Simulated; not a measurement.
**Guessed and relaxed cells of WCF**

The cell of WCF is invented: close-packed anion layers stacked AB, with sites between them filled layer by layer (P3m1, No. 156) (elements of the layers in order: F C). Lengths were set from tabulated atomic sizes, so they are only a guess.

start.cif

```cif
data_structure
_symmetry_space_group_name_H-M 'P3m1'
_symmetry_Int_Tables_number 156
_cell_length_a 3.3180
_cell_length_b 3.3180
_cell_length_c 4.7716
_cell_angle_alpha 90.000
_cell_angle_beta 90.000
_cell_angle_gamma 120.000
_cell_volume 45.49
loop_
_atom_site_label
_atom_site_type_symbol
_atom_site_symmetry_multiplicity
_atom_site_Wyckoff_symbol
_atom_site_fract_x
_atom_site_fract_y
_atom_site_fract_z
_atom_site_occupancy
W1 W 1 a 0.00000 0.00000 0.61376 1
C1 C 1 b 0.33333 0.66667 0.46862 1
F1 F 1 a 0.00000 0.00000 0.00000 1
```

The calculation used DFT PBE+D3(BJ), scalar-relativistic, plane waves, PAW. Cutoff 420 eV, Gaussian smearing, Γ-centred meshes. Cell and atoms relax first on a coarse mesh and then on a finer one. In between, the cell is made exact in the group found at 0.06 Å. In metals the finer mesh still leaves noise of several meV/atom or more. The steps can't lower the symmetry of their start. No spin polarisation.

end.cif

```cif
data_structure
_symmetry_space_group_name_H-M 'P3m1'
_symmetry_Int_Tables_number 156
_cell_length_a 3.2076
_cell_length_b 3.2076
_cell_length_c 5.1662
_cell_angle_alpha 90.000
_cell_angle_beta 90.000
_cell_angle_gamma 120.000
_cell_volume 46.03
loop_
_atom_site_label
_atom_site_type_symbol
_atom_site_symmetry_multiplicity
_atom_site_Wyckoff_symbol
_atom_site_fract_x
_atom_site_fract_y
_atom_site_fract_z
_atom_site_occupancy
W1 W 1 a 0.00000 0.00000 0.61925 1
C1 C 1 b 0.33333 0.66667 0.48070 1
F1 F 1 a 0.00000 0.00000 0.98242 1
```

The symmetry stays P3m1 (No. 156). The volume per atom grows by 1.2 %, from 15.2 to 15.3 Å³. The shortest distance goes from 1.84 Å (W–F) to 1.88 Å (W–F). The ratio c/a of the conventional cell changes by a factor of 1.12.

```yaml
Volume_per_atom: 15.3 Å³
Density: 7.8 g/cm³
Energy_over_the_elements: −0.21 eV/atom
Gap_on_the_18×18×10_mesh_of_the_3-atom_cell: 0 eV (a metal)
```

The zero of energy is the elements' standard structures at the same level (F₂ as a molecule); no fitted shifts are applied. Whether it is stable depends on the other phases of the system, which aren't compared here.

The last run used Gaussian smearing of 0.10 eV. Spin–orbit coupling, which can matter for W, is left out. An odd number of electrons in the primitive cell allows no gap without spin; a larger cell or a magnetic state could open one. The cell is a metal run without spin, though a test with spin on the coarse mesh kept 0.8 μB a cell, so a magnetic state probably lies lower. A structure relaxed within its symmetry needn't be a true minimum. In all, the 3 runs took 8 min on 1 thread of Intel(R) Xeon(R) Processor @ 2.50GHz (Skylake/Cascade Lake) (shared host).
